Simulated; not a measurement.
**Computed properties of AlB3O6 (β-Ga2O3 sites, Cm)**

All numbers come from a plane-wave code. These are computed values for a spin-unpolarised cell that may be hypothetical; none is a measurement.

A 10-atom cell of AlB3O6 built on β-Ga2O3 (relaxed group Cm), relaxed with r2SCAN. The symmetry is Cm (No. 8, monoclinic); conventional cell a = 16.041 Å, b = 2.526 Å, c = 4.771 Å, β = 95.0°, 9.63 Å³ an atom. Al is surrounded by 5 O at 1.74–1.80 Å; B is surrounded by 4 O at 1.43–1.73 Å; B is surrounded by 4 O at 1.41–1.54 Å; B is surrounded by 3 O at 1.28–1.47 Å; O is surrounded by 3 B at 1.47–1.73 Å; O is surrounded by 3 B at 1.48–1.54 Å; O is surrounded by 1 B at 1.43 Å and 2 Al at 1.80 Å; O is surrounded by 1 B at 1.28 Å and 1 Al at 1.74 Å (further sites aren't listed).

```cif
data_structure
_symmetry_space_group_name_H-M 'Cm'
_symmetry_Int_Tables_number 8
_cell_length_a 16.0414
_cell_length_b 2.5263
_cell_length_c 4.7713
_cell_angle_alpha 90.000
_cell_angle_beta 94.996
_cell_angle_gamma 90.000
_cell_volume 192.62
loop_
_atom_site_label
_atom_site_type_symbol
_atom_site_symmetry_multiplicity
_atom_site_Wyckoff_symbol
_atom_site_fract_x
_atom_site_fract_y
_atom_site_fract_z
_atom_site_occupancy
Al1 Al 2 a 0.16898 0.50000 0.60541 1
B1 B 2 a 0.45929 0.00000 0.22479 1
B2 B 2 a 0.09463 0.00000 0.08932 1
B3 B 2 a 0.34648 0.50000 0.84061 1
O1 O 2 a 0.38578 0.00000 0.93784 1
O2 O 2 a 0.03946 0.50000 0.09373 1
O3 O 2 a 0.15065 0.00000 0.33844 1
O4 O 2 a 0.27727 0.50000 0.68412 1
O5 O 2 a 0.44495 0.50000 0.35213 1
O6 O 2 a 0.13251 0.00000 0.83361 1
```

On this one geometry the levels give:
```csv
level,k mesh,gap (eV),kind,edges,least direct gap (eV),rough cost
r2SCAN,10×10×6,5.63,indirect,A → Γ,5.63,90 core-seconds
HSE06,6×6×4,6.90,indirect,A → Γ,6.91,10 core-minutes
PBE0,6×6×4,7.67,indirect,A → Γ,7.68,10 core-minutes
```
Wave cutoffs: 420 eV, 500 eV (r2SCAN). PBE's own run along the path (5.15 eV) came before the search for the edges and missed one, so it isn't listed.
Costs come from shared machines and give only the order. The runs had 4 threads of Intel(R) Xeon(R) Platinum 8375C CPU @ 2.90GHz (Ice Lake), on a shared host.

With HSE06 the valence top lies at A and the conduction bottom at Γ, 6.90 eV higher; the smallest vertical gap, at Γ, is 6.91 eV. Least and direct gap differ so little that the kind isn't settled.

Direct and least gap lie within 0.04 eV at some levels, so the kind of gap isn't settled.

r2SCAN (ground state on 8×8×4): The clamped-ion dielectric constant comes out as a tensor with principal values 2.37, 2.63, 2.71. Born charges, averaged over directions: Al +2.93, B +2.25 to +2.54, O -1.79 to -1.63 e.

The meshes of the hybrids are coarse, so their gaps aren't converged to the digits shown.
